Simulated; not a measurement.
**CdHgTe2: how the settings move a single-point run**

Question: which choices in the input matter for CdHgTe2? The cell is built on a prototype (ordering on zincblende) and needn't be the phase found in nature.

Program: an electronic-structure code. Level of theory: reference: DFT, PBE, plane waves, PAW. These are calculated values, not measurements.

1 further run of the same task is left out (for a known fault of the program).

## (1) The system as given

It takes space group P-4m2 (No. 115, tetragonal). The conventional cell has a = 4.648 Å, b = 4.648 Å, c = 6.549 Å, α = 90.00°, β = 90.00°, γ = 90.00°. Around Cd (site symmetry -4m2) lie 4 Te at 2.84 Å. Te (site symmetry 2mm) is surrounded by 2 Cd at 2.84 Å and 2 Hg at 2.85 Å. Hg (site symmetry -4m2) has 4 Te at 2.85 Å as nearest neighbours.

Structure file:

```xyz
4
Lattice="4.6483 0.0000 0.0000 0.0000 4.6483 0.0000 0.0000 0.0000 6.5495" Properties=species:S:1:pos:R:3 pbc="T T T"
Cd    0.0000    0.0000    0.0000
Te    0.0000    2.3242    1.6299
Hg    2.3242    2.3242    3.2747
Te    2.3242    0.0000    4.9195
```

## (2) Reference

input.yaml reads:

```yaml
crystal:
  lattice:
    - [4.6483207043, 0.0, 0.0]
    - [0.0, 4.6483207043, 0.0]
    - [0.0, 0.0, 6.5494635341]
  atoms:
    - { symbol: Cd, position: [0.0, 0.0, 0.0] }
    - { symbol: Te, position: [0.0, 0.5, 0.2488625337] }
    - { symbol: Hg, position: [0.5, 0.5, 0.5] }
    - { symbol: Te, position: [0.5, 0.0, 0.7511374663] }
kpoints:
  mp_grid: { grid: [4, 4, 4] }
hamiltonian:
  xc: pbe
scf:
  occupations: { method: fermi_dirac, width: 0.02 }
  n_extra_bands: 5
output:
  forces: true
  stress: true
  eigenvalues: true
```

Run with:

```
> dft run input.yaml --threads 4 --pin off --max-ram 3686MiB --backend cpu --events-out ev --progress --plain --runs-dir out
```

The main lines of its log:

```text
[...]
Basis set: ecut = 420 eV, 2757 PW (Γ), exchange–correlation on 64×64×90 points (8 copies of the dense FFT grid, shifted against one another)
[...]
k-points: 18 of 64 (time reversal used)
[...]
SCF iter   1: F=—  HF=-36029.001776 eV  |F-HF|=—  |Δ(HF+E_count)|=         —  Δρ=1.13e-3  dr2=3.67e-3  ethr=1.77e-3  ⟨swp⟩=7.4  Hψ=2847  notcnv=0
preconditioner: auto → LDOS  [insulator: Δε(μ)=0.836 eV  Ē_g=9.858 eV  σ=0.020 eV  W_gap=0.66  n_scr=36 (ndim 8)  ℏωp=18.7 eV  f_vac=0.199  D(μ)=1.04/eV (n_scr^D=2)  ε∞_Penn≈4.6  β→1.0]
SCF iter   2: F=—  HF=-36029.002546 eV  |F-HF|=—  |Δ(HF+E_count)|=   7.71e-4  Δρ=5.23e-4  dr2=5.37e-4  ethr=5.10e-6  ⟨swp⟩=3.4  Hψ=1731  notcnv=0  defer=17
[...]
SCF iter   5: F=—  HF=-36029.002333 eV  |F-HF|=—  |Δ(HF+E_count)|=   1.24e-6  Δρ=1.60e-5  dr2=5.18e-7  ethr=2.52e-9  ⟨swp⟩=2.0  Hψ=1226  notcnv=0  defer=17
SCF iter   6: F=-36029.002333 eV  HF=-36029.002333 eV  |F-HF|=9.42e-9  |Δ(HF+E_count)|=   1.43e-7  Δρ=4.36e-6  dr2=2.19e-8  ethr=1.39e-10  ⟨swp⟩=7.8  Hψ=3437  notcnv=0
[...]
SCF converged after 6 iterations
Free energy (F): -36029.002333 eV
[...]
E sigma→0 (E₀):  -36029.001733 eV
[...]
Fermi energy:    7.478047 eV
[...]
  P = ⅓ Tr σ = 1.3305 GPa (13.305 kbar)
[...]
```

Run time: 4.1 s. Hardware: 4 threads of Arm Neoverse N1, shared host; peak memory 0.46 GiB.

## (3) Changing settings: ecutrho_ratio 12

Edit input.yaml of step 2 so:

```diff
@@ -17,2 +17,3 @@
   n_extra_bands: 5
+  max_iter: 88
 output:
@@ -21 +22,3 @@
   eigenvalues: true
+basis:
+  ecutrho_ratio: 12
```

Run with:

```
> dft run input.yaml --threads 4 --pin off --max-ram 3686MiB --backend cpu --events-out ev --progress --plain --runs-dir out
```

What it wrote, cut to the lines that bear on the results:

```text
Warning: RAYON_NUM_THREADS=4 ignored (pool sized by the plan → 4); use --threads N
scf.n_extra_bands = 5 over 36 filled bands (N_el = 72.0): the run solves 41 bands
[...]
Pseudopotentials: kind: paw
Pseudopotential: Cd, paw, valence charge 20, recommended cutoff 420 eV (normal), Cd.paw
Pseudopotential: Te, paw, valence charge 16, recommended cutoff 420 eV (normal), Te.paw
Pseudopotential: Hg, paw, valence charge 20, recommended cutoff 420 eV (normal), Hg.paw
Functional definition: PBE
[...]
Crystal: 4 atoms, lattice volume = 141.514 Å³
Basis set: ecut = 420 eV, 2757 PW (Γ), exchange–correlation on 108×108×160 points (8 copies of the dense FFT grid, shifted against one another)
Bands: 41, of which v1, the nominal top of the filled ones, is band 36 counted from 1 (35 counted from 0)
Symmetry: 8 space group operations
Space group: P-4m2 (ITA 115), of the structure as read, at distance tolerance 5.2e-5 Å
k-points: 18 of 64 (time reversal used)
[...]
SCF iter   1: F=—  HF=-36029.001699 eV  |F-HF|=—  |Δ(HF+E_count)|=         —  Δρ=1.13e-3  dr2=3.67e-3  ethr=1.77e-3  ⟨swp⟩=7.4  Hψ=2847  notcnv=0
[...]
SCF iter   6: F=-36029.002306 eV  HF=-36029.002306 eV  |F-HF|=9.28e-9  |Δ(HF+E_count)|=   1.33e-7  Δρ=4.35e-6  dr2=2.20e-8  ethr=1.39e-10  ⟨swp⟩=7.7  Hψ=3429  notcnv=0
[...]
SCF converged after 6 iterations
Free energy (F): -36029.002306 eV
[...]
E sigma→0 (E₀):  -36029.001706 eV
Entropy (-TS):   -0.001199 eV (-0.300 meV/atom)
Fermi energy:    7.478047 eV
[...]
--- Forces (eV/Å), atoms counted from 1 ---
  atom   1  Cd    -0.00000000     0.00000000     0.00000000
  atom   2  Te     0.00000000     0.00000000    -0.03034390
  atom   3  Hg    -0.00000000     0.00000000     0.00000000
  atom   4  Te     0.00000000     0.00000000     0.03034390
[...]
--- Stress (GPa, compression-positive) ---
        1.399624       0.000000       0.000000
        0.000000       1.399624       0.000000
       -0.000000       0.000000       1.192237
  P = ⅓ Tr σ = 1.3305 GPa (13.305 kbar)
--- Band table (eV; the first three rows and the last of 18) ---
[...]
```

Run time: 4.8 s. Hardware: 4 threads of Arm Neoverse N1, shared host; peak memory 0.65 GiB.

Changing the numerical grids hardly moves the energy: 0.0 meV/atom.

## (4) Changed: mp_grid.grid [5, 5, 5]

Edit input.yaml of step 2 so:

```diff
@@ -11,3 +11,3 @@
 kpoints:
-  mp_grid: { grid: [4, 4, 4] }
+  mp_grid: { grid: [5, 5, 5] }
 hamiltonian:
```

Run with:

```
> dft run input.yaml --threads 4 --pin off --max-ram 3686MiB --backend cpu --events-out ev --progress --plain --runs-dir out
```

What it wrote, cut to the lines that bear on the results:

```text
Warning: RAYON_NUM_THREADS=4 ignored (pool sized by the plan → 4); use --threads N
scf.n_extra_bands = 5 over 36 filled bands (N_el = 72.0): the run solves 41 bands
[...]
Pseudopotentials: kind: paw
Pseudopotential: Cd, paw, valence charge 20, recommended cutoff 420 eV (normal), Cd.paw
Pseudopotential: Te, paw, valence charge 16, recommended cutoff 420 eV (normal), Te.paw
Pseudopotential: Hg, paw, valence charge 20, recommended cutoff 420 eV (normal), Hg.paw
Functional definition: PBE
[...]
Crystal: 4 atoms, lattice volume = 141.514 Å³
Basis set: ecut = 420 eV, 2757 PW (Γ), exchange–correlation on 64×64×90 points (8 copies of the dense FFT grid, shifted against one another)
Bands: 41, of which v1, the nominal top of the filled ones, is band 36 counted from 1 (35 counted from 0)
Symmetry: 8 space group operations
Space group: P-4m2 (ITA 115), of the structure as read, at distance tolerance 5.2e-5 Å
k-points: 18 of 125 (time reversal used)
[...]
SCF iter   1: F=—  HF=-36029.038639 eV  |F-HF|=—  |Δ(HF+E_count)|=         —  Δρ=1.18e-3  dr2=4.41e-3  ethr=1.77e-3  ⟨swp⟩=7.3  Hψ=2802  notcnv=0
[...]
SCF iter   7: F=-36029.038952 eV  HF=-36029.038952 eV  |F-HF|=6.28e-8  |Δ(HF+E_count)|=   4.05e-7  Δρ=8.00e-6  dr2=7.42e-8  ethr=1.39e-10  ⟨swp⟩=9.6  Hψ=3153  notcnv=0
[...]
SCF converged after 7 iterations
Free energy (F): -36029.038952 eV
[...]
E sigma→0 (E₀):  -36029.038640 eV
Entropy (-TS):   -0.000625 eV (-0.156 meV/atom)
Fermi energy:    7.473961 eV
[...]
--- Forces (eV/Å), atoms counted from 1 ---
  atom   1  Cd    -0.00000000     0.00000000     0.00000000
  atom   2  Te     0.00000000     0.00000000    -0.02635999
  atom   3  Hg    -0.00000000     0.00000000     0.00000000
  atom   4  Te     0.00000000     0.00000000     0.02635999
[...]
--- Stress (GPa, compression-positive) ---
        1.258596       0.000000      -0.000000
        0.000000       1.258596       0.000000
       -0.000000       0.000000       1.193393
  P = ⅓ Tr σ = 1.2369 GPa (12.369 kbar)
--- Band table (eV; the first three rows and the last of 18) ---
[...]
```

Run time: 4.6 s. Hardware: 4 threads of Arm Neoverse N1, shared host; peak memory 0.45 GiB.

Changing the k-point mesh moves the energy by -9.2 meV/atom. The energy is not variational in the mesh, so the sign tells nothing.

## (5) Changed: occupations.method gaussian, occupations.width 0.5

Edit input.yaml of step 2 so:

```diff
@@ -15,3 +15,3 @@
 scf:
-  occupations: { method: fermi_dirac, width: 0.02 }
+  occupations: { method: gaussian, width: 0.5 }
   n_extra_bands: 5
```

Run with:

```
> dft run input.yaml --threads 4 --pin off --max-ram 3686MiB --backend cpu --events-out ev --progress --plain --runs-dir out
```

What it wrote, cut to the lines that bear on the results:

```text
Warning: RAYON_NUM_THREADS=4 ignored (pool sized by the plan → 4); use --threads N
scf.n_extra_bands = 5 over 36 filled bands (N_el = 72.0): the run solves 41 bands
[...]
Pseudopotentials: kind: paw
Pseudopotential: Cd, paw, valence charge 20, recommended cutoff 420 eV (normal), Cd.paw
Pseudopotential: Te, paw, valence charge 16, recommended cutoff 420 eV (normal), Te.paw
Pseudopotential: Hg, paw, valence charge 20, recommended cutoff 420 eV (normal), Hg.paw
Functional definition: PBE
[...]
Crystal: 4 atoms, lattice volume = 141.514 Å³
Basis set: ecut = 420 eV, 2757 PW (Γ), exchange–correlation on 64×64×90 points (8 copies of the dense FFT grid, shifted against one another)
Bands: 41, of which v1, the nominal top of the filled ones, is band 36 counted from 1 (35 counted from 0)
Symmetry: 8 space group operations
Space group: P-4m2 (ITA 115), of the structure as read, at distance tolerance 5.2e-5 Å
k-points: 18 of 64 (time reversal used)
[...]
SCF iter   1: F=—  HF=-36029.018074 eV  |F-HF|=—  |Δ(HF+E_count)|=         —  Δρ=1.13e-3  dr2=3.73e-3  ethr=1.77e-3  ⟨swp⟩=5.9  Hψ=2586  notcnv=0
[...]
SCF iter   7: F=-36029.018628 eV  HF=-36029.018627 eV  |F-HF|=5.02e-8  |Δ(HF+E_count)|=   3.52e-7  Δρ=8.54e-6  dr2=8.65e-8  ethr=1.39e-10  ⟨swp⟩=7.6  Hψ=3299  notcnv=0
[...]
SCF converged after 7 iterations
Free energy (F): -36029.018628 eV
[...]
E sigma→0 (E₀):  -36029.003971 eV
Entropy (-TS):   -0.029313 eV (-7.328 meV/atom)
Fermi energy:    7.806778 eV
[...]
--- Forces (eV/Å), atoms counted from 1 ---
  atom   1  Cd    -0.00000000     0.00000000     0.00000000
  atom   2  Te     0.00000000     0.00000000    -0.03497363
  atom   3  Hg    -0.00000000     0.00000000     0.00000000
  atom   4  Te     0.00000000     0.00000000     0.03497363
[...]
--- Stress (GPa, compression-positive) ---
        1.402301       0.000000      -0.000000
        0.000000       1.402301       0.000000
        0.000000       0.000000       1.214512
  P = ⅓ Tr σ = 1.3397 GPa (13.397 kbar)
--- Band table (eV; the first three rows and the last of 18) ---
[...]
```

It took 4.1 s on 4 threads of Arm Neoverse N1, shared host; peak memory 0.46 GiB.

Changing the smearing moves the energy by -0.6 meV/atom (σ→0 values). Cost: 7 SCF cycles against 6.

## (6) Changed: occupations.method cold, occupations.width 0.05

Edit input.yaml of step 2 so:

```diff
@@ -15,3 +15,3 @@
 scf:
-  occupations: { method: fermi_dirac, width: 0.02 }
+  occupations: { method: cold, width: 0.05 }
   n_extra_bands: 5
```

Run with:

```
> dft run input.yaml --threads 4 --pin off --max-ram 3686MiB --backend cpu --events-out ev --progress --plain --runs-dir out
```

What it wrote, cut to the lines that bear on the results:

```text
Warning: RAYON_NUM_THREADS=4 ignored (pool sized by the plan → 4); use --threads N
scf.n_extra_bands = 5 over 36 filled bands (N_el = 72.0): the run solves 41 bands
[...]
Pseudopotentials: kind: paw
Pseudopotential: Cd, paw, valence charge 20, recommended cutoff 420 eV (normal), Cd.paw
Pseudopotential: Te, paw, valence charge 16, recommended cutoff 420 eV (normal), Te.paw
Pseudopotential: Hg, paw, valence charge 20, recommended cutoff 420 eV (normal), Hg.paw
Functional definition: PBE
[...]
Crystal: 4 atoms, lattice volume = 141.514 Å³
Basis set: ecut = 420 eV, 2757 PW (Γ), exchange–correlation on 64×64×90 points (8 copies of the dense FFT grid, shifted against one another)
Bands: 41, of which v1, the nominal top of the filled ones, is band 36 counted from 1 (35 counted from 0)
Symmetry: 8 space group operations
Space group: P-4m2 (ITA 115), of the structure as read, at distance tolerance 5.2e-5 Å
[...]
Free energy (F): -36029.001707 eV
[...]
E sigma→0 (E₀):  -36029.001536 eV
Entropy (-TS):   -0.000513 eV (-0.128 meV/atom)
Fermi energy:    7.481692 eV
Step filling:    the computed levels leave a gap of 0.0000 eV = 0.0 smearing widths at the electron count; against every level under it full and every level over it empty, smearing changes F+E_penalty+E_count by -0.499 meV and its σ→0 estimate by -0.328 meV
[...]
--- Forces (eV/Å), atoms counted from 1 ---
  atom   1  Cd    -0.00000000     0.00000000     0.00000000
  atom   2  Te     0.00000000     0.00000000    -0.03042069
  atom   3  Hg     0.00000000     0.00000000     0.00000000
  atom   4  Te     0.00000000     0.00000000     0.03042069
[...]
--- Stress (GPa, compression-positive) ---
        1.400132       0.000000      -0.000000
        0.000000       1.400132       0.000000
       -0.000000       0.000000       1.195787
  P = ⅓ Tr σ = 1.3320 GPa (13.320 kbar)
--- Band table (eV; the first three rows and the last of 18) ---
[...]
```

Run time: 4 s. Hardware: 4 threads of Arm Neoverse N1, shared host; peak memory 0.45 GiB.

Changing the smearing hardly moves the energy: 0.0 meV/atom.

## (7) Changing settings: preconditioner kerker

Edit input.yaml of step 2 so:

```diff
@@ -17,2 +17,3 @@
   n_extra_bands: 5
+  mixing: { preconditioner: kerker }
 output:
```

Run with:

```
> dft run input.yaml --threads 4 --pin off --max-ram 3686MiB --backend cpu --events-out ev --progress --plain --runs-dir out
```

What it wrote, cut to the lines that bear on the results:

```text
Warning: RAYON_NUM_THREADS=4 ignored (pool sized by the plan → 4); use --threads N
scf.n_extra_bands = 5 over 36 filled bands (N_el = 72.0): the run solves 41 bands
[...]
Pseudopotentials: kind: paw
Pseudopotential: Cd, paw, valence charge 20, recommended cutoff 420 eV (normal), Cd.paw
Pseudopotential: Te, paw, valence charge 16, recommended cutoff 420 eV (normal), Te.paw
Pseudopotential: Hg, paw, valence charge 20, recommended cutoff 420 eV (normal), Hg.paw
Functional definition: PBE
[...]
Crystal: 4 atoms, lattice volume = 141.514 Å³
Basis set: ecut = 420 eV, 2757 PW (Γ), exchange–correlation on 64×64×90 points (8 copies of the dense FFT grid, shifted against one another)
Bands: 41, of which v1, the nominal top of the filled ones, is band 36 counted from 1 (35 counted from 0)
Symmetry: 8 space group operations
Space group: P-4m2 (ITA 115), of the structure as read, at distance tolerance 5.2e-5 Å
k-points: 18 of 64 (time reversal used)
[...]
SCF iter   1: F=—  HF=-36029.001776 eV  |F-HF|=—  |Δ(HF+E_count)|=         —  Δρ=1.13e-3  dr2=3.67e-3  ethr=1.77e-3  ⟨swp⟩=7.4  Hψ=2847  notcnv=0
[...]
SCF iter   8: F=-36029.002333 eV  HF=-36029.002333 eV  |F-HF|=1.35e-8  |Δ(HF+E_count)|=   2.16e-7  Δρ=4.88e-6  dr2=8.05e-8  ethr=1.39e-10  ⟨swp⟩=7.6  Hψ=3153  notcnv=0
[...]
SCF converged after 8 iterations
Free energy (F): -36029.002333 eV
[...]
E sigma→0 (E₀):  -36029.001733 eV
Entropy (-TS):   -0.001199 eV (-0.300 meV/atom)
Fermi energy:    7.478051 eV
[...]
--- Forces (eV/Å), atoms counted from 1 ---
  atom   1  Cd    -0.00000000     0.00000000     0.00000000
  atom   2  Te     0.00000000     0.00000000    -0.03040091
  atom   3  Hg    -0.00000000     0.00000000     0.00000000
  atom   4  Te     0.00000000     0.00000000     0.03040091
[...]
--- Stress (GPa, compression-positive) ---
        1.399567       0.000000       0.000000
        0.000000       1.399567       0.000000
       -0.000000       0.000000       1.192212
  P = ⅓ Tr σ = 1.3304 GPa (13.304 kbar)
--- Band table (eV; the first three rows and the last of 18) ---
[...]
```

Wall time 4.3 s (4 threads of Arm Neoverse N1, shared host); peak memory 0.45 GiB.

Same state: the changed mixing leaves the energy within 0.5 meV/atom. Cost: 8 SCF cycles against 6.

## (8) Variant: occupations.method gaussian, occupations.width 0.2

Edit input.yaml of step 2 so:

```diff
@@ -15,3 +15,3 @@
 scf:
-  occupations: { method: fermi_dirac, width: 0.02 }
+  occupations: { method: gaussian, width: 0.2 }
   n_extra_bands: 5
```

Run with:

```
> dft run input.yaml --threads 4 --pin off --max-ram 3686MiB --backend cpu --events-out ev --progress --plain --runs-dir out
```

What it wrote, cut to the lines that bear on the results:

```text
Warning: RAYON_NUM_THREADS=4 ignored (pool sized by the plan → 4); use --threads N
scf.n_extra_bands = 5 over 36 filled bands (N_el = 72.0): the run solves 41 bands
[...]
Pseudopotentials: kind: paw
Pseudopotential: Cd, paw, valence charge 20, recommended cutoff 420 eV (normal), Cd.paw
Pseudopotential: Te, paw, valence charge 16, recommended cutoff 420 eV (normal), Te.paw
Pseudopotential: Hg, paw, valence charge 20, recommended cutoff 420 eV (normal), Hg.paw
Functional definition: PBE
[...]
Crystal: 4 atoms, lattice volume = 141.514 Å³
Basis set: ecut = 420 eV, 2757 PW (Γ), exchange–correlation on 64×64×90 points (8 copies of the dense FFT grid, shifted against one another)
Bands: 41, of which v1, the nominal top of the filled ones, is band 36 counted from 1 (35 counted from 0)
Symmetry: 8 space group operations
Space group: P-4m2 (ITA 115), of the structure as read, at distance tolerance 5.2e-5 Å
k-points: 18 of 64 (time reversal used)
[...]
SCF iter   1: F=—  HF=-36029.005765 eV  |F-HF|=—  |Δ(HF+E_count)|=         —  Δρ=1.11e-3  dr2=3.54e-3  ethr=1.77e-3  ⟨swp⟩=6.1  Hψ=2672  notcnv=0
[...]
SCF iter   7: F=-36029.006362 eV  HF=-36029.006362 eV  |F-HF|=4.40e-8  |Δ(HF+E_count)|=   3.67e-7  Δρ=8.15e-6  dr2=7.97e-8  ethr=1.39e-10  ⟨swp⟩=9.7  Hψ=3304  notcnv=0
[...]
SCF converged after 7 iterations
Free energy (F): -36029.006362 eV
[...]
E sigma→0 (E₀):  -36029.003303 eV
Entropy (-TS):   -0.006118 eV (-1.529 meV/atom)
Fermi energy:    7.550344 eV
[...]
--- Forces (eV/Å), atoms counted from 1 ---
  atom   1  Cd    -0.00000000     0.00000000     0.00000000
  atom   2  Te     0.00000000     0.00000000    -0.03063385
  atom   3  Hg    -0.00000000     0.00000000     0.00000000
  atom   4  Te     0.00000000     0.00000000     0.03063385
[...]
--- Stress (GPa, compression-positive) ---
        1.392878       0.000000       0.000000
        0.000000       1.392878       0.000000
       -0.000000       0.000000       1.185937
  P = ⅓ Tr σ = 1.3239 GPa (13.239 kbar)
--- Band table (eV; the first three rows and the last of 18) ---
[...]
```

Wall time 4.1 s (4 threads of Arm Neoverse N1, shared host); peak memory 0.45 GiB.

Changing the smearing leaves the energy as it was (-0.4 meV/atom). Cost: 7 SCF cycles against 6.

## (9) Comparison

```csv
run,ending,energy change,pressure (GPa),gap (eV),force (eV/Å),cycles,time
reference,converged,0,1.3,0.00,0.03,6,4.1 s
1: ecutrho_ratio 12,converged,0.0 meV/atom,1.3,0.00,0.03,6,4.8 s
"2: mp_grid.grid [5, 5, 5]",converged,-9.2 meV/atom,1.2,0.00,0.03,7,4.6 s
"3: occupations.method gaussian, occupations.width 0.5",converged,-0.6 meV/atom (σ→0),1.3,0.00,0.03,7,4.1 s
"4: occupations.method cold, occupations.width 0.05",converged,0.0 meV/atom (σ→0),1.3,0.00,0.03,6,4 s
5: preconditioner kerker,converged,0.0 meV/atom,1.3,0.00,0.03,8,4.3 s
"6: occupations.method gaussian, occupations.width 0.2",converged,-0.4 meV/atom (σ→0),1.3,0.00,0.03,7,4.1 s
```

Residual by cycle in the longest SCF loop of each run; runs are numbered as in the table. The quantity is the density residual dr2, in eV.

```csv
cycle,reference,run 1,run 2,run 3,run 4,run 5,run 6
1,0.00367,0.00367,0.00441,0.00373,0.00368,0.00367,0.00354
2,5.4e-4,5.3e-4,0.00149,0.00126,2.8e-4,0.00186,0.00121
3,6.0e-5,5.6e-5,1.3e-4,1.2e-4,3.6e-5,1.6e-4,1.2e-4
4,1.8e-6,1.8e-6,2.9e-5,2.6e-5,1.4e-6,5.6e-5,2.4e-5
5,5.2e-7,5.0e-7,4.9e-6,4.5e-6,1.8e-7,1.8e-5,4.3e-6
6,2.2e-8,2.2e-8,4.8e-7,4.9e-7,7.5e-9,2.1e-6,4.6e-7
7,-,-,7.4e-8,8.7e-8,-,5.4e-7,8.0e-8
8,-,-,-,-,-,8.0e-8,-
```

Semilocal functionals close small gaps, so the missing gap need not be the real solid's.
